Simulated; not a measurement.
Method: DFT PBE, scalar-relativistic, plane waves, PAW. Settings: cutoff 420 eV, Γ-centred meshes spaced at most about 0.3 Å⁻¹, and about 0.25 Å⁻¹ or finer for metals (2π included), Gaussian smearing. No spin polarisation.

Each guess is relaxed in cell and atoms at zero pressure, on a coarse mesh first where it starts far from rest and then on a converged one. The steps can't lower the symmetry of the start, but it can rise. Energies are static (0 K, no zero-point motion).

Two unrelaxed guesses for SnGe₂P₂:

A.

Space group P-3m1 (No. 164). a = 4.340 Å, b = 4.340 Å, c = 7.226 Å, α = 90.00°, β = 90.00°, γ = 120.00°
| atom | site | symmetry | x | y | z |
| --- | --- | --- | --- | --- | --- |
| Sn | 1a | -3m. | 0.0000 | 0.0000 | 0.0000 |
| Ge | 2d | 3m. | 0.3333 | 0.6667 | 0.6195 |
| P | 2d | 3m. | 0.3333 | 0.6667 | 0.2381 |

B.

Space group I4/mmm (No. 139). a = 3.796 Å, b = 3.796 Å, c = 13.316 Å, α = 90.00°, β = 90.00°, γ = 90.00°
```tsv
atom	site	symmetry	x	y	z
Sn	2a	4/mmm	0.0000	0.0000	0.0000
Ge	4d	-4m2	0.0000	0.5000	0.2500
P	4e	4mm	0.0000	0.0000	0.3537
```

Problem. Which guess leads to the lower structure, and by how much?

Solution. A ends lower, by 98 meV/atom. A: P-3m1 at 23.6 Å³/atom → P-3m1 at 22.5 Å³/atom; B: I4/mmm at 19.2 Å³/atom → I4/mmm (ThCr2Si2 type) at 22.1 Å³/atom. Counting P atoms around Ge and Sn (those within 1.25 times the shortest such distance or 1.15 times the sum of covalent radii, 1.27 where that leaves under three; the shortest distance is added where it exceeds 1.18 times the sum of covalent radii), the end of A has Sn 6 from 3.0 Å, Ge 4 and the end of B has Sn 8 from 3.4 Å, Ge 4. End of A. Conventional cell: a = 4.264 Å, c = 7.140 Å. Around Sn lie 6 P at 3.02 Å and 6 Ge at 3.58 Å; Ge is surrounded by 3 P at 2.60 Å, 1 P at 2.79 Å, 3 Ge at 3.13 Å and 3 Sn at 3.58 Å; around P lie 3 Ge at 2.60 Å, 1 Ge at 2.79 Å and 3 Sn at 3.02 Å. End of B. Conventional cell: a = 4.248 Å, c = 12.238 Å. Sn is surrounded by 8 P at 3.42 Å and 8 Ge at 3.72 Å; Ge has 4 P at 2.56 Å, 4 Ge at 3.00 Å and 4 Sn at 3.72 Å; around P lie 4 Ge at 2.56 Å, 1 P at 3.27 Å and 4 Sn at 3.42 Å.

Ends held by symmetry can be saddle points. Neither end is the lowest form computed: that has space group I4/mmm (No. 139) and lies 34 meV/atom below the better end. Even the lowest of the cells shown lies +0.26 eV/atom against the elements. Some types were kept out of the candidates beforehand, so the set may lack a known form.
